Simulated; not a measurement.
The computed numbers are results of PBE, scalar-relativistic (no spin polarisation) in a plane-wave PAW code at 420 eV, Γ-centred 6×6×6 mesh, 0.05 eV Gaussian smearing; PAW files: the program's generated set soft_2.

A compound BaXO3 has these computed properties.

- Space group: Pm-3m (No. 221)
- Conventional cell: a = 4.593 Å, b = 4.593 Å, c = 4.593 Å, α = 90.00°, β = 90.00°, γ = 90.00°
- Volume: 19.38 Å³/atom
- Band gap: 3.21 eV
- Smallest direct gap: 3.21 eV
- Bader charges: Ba 1.57; X 2.58; O -1.38 e
- f electrons (orthogonalised atomic orbitals): X 0.87
- Formation energy from the elements (0 K, uncorrected): -3.26 eV/atom
- Bulk modulus (Birch–Murnaghan): 111 GPa
- Pressure derivative B0′: 4.1
- Shear modulus (Hill): 50 GPa
- Young's modulus: 131 GPa
- Poisson's ratio: 0.30
- Elastically stable: yes

Sites: Ba on 1a, X on 1b, O on 3c.

Q: Which element is X?
A. Ac
B. Pa
C. Th
D. Ra

A: C. X is Th, so the compound is BaThO3.

The compound is reported in the structure type of the start. The ideal cubic cell shuts out tilts of the octahedra, which such structures often take.

Kohn–Sham gaps of semilocal functionals lie under measured ones, often by a third or more. For elements this heavy, spin–orbit coupling would shift levels and gaps; it isn't included here.

Wall time of the runs with 5 atoms in the input, where recorded: PBE single point (8 runs), 0.39 to 6.3 s each; PBE elastic-constant run, 3.1 s. They ran on 4 threads of AMD EPYC 9R45 (Zen 5). This isn't a like-for-like benchmark. The hosts were shared, and the program was a development build.
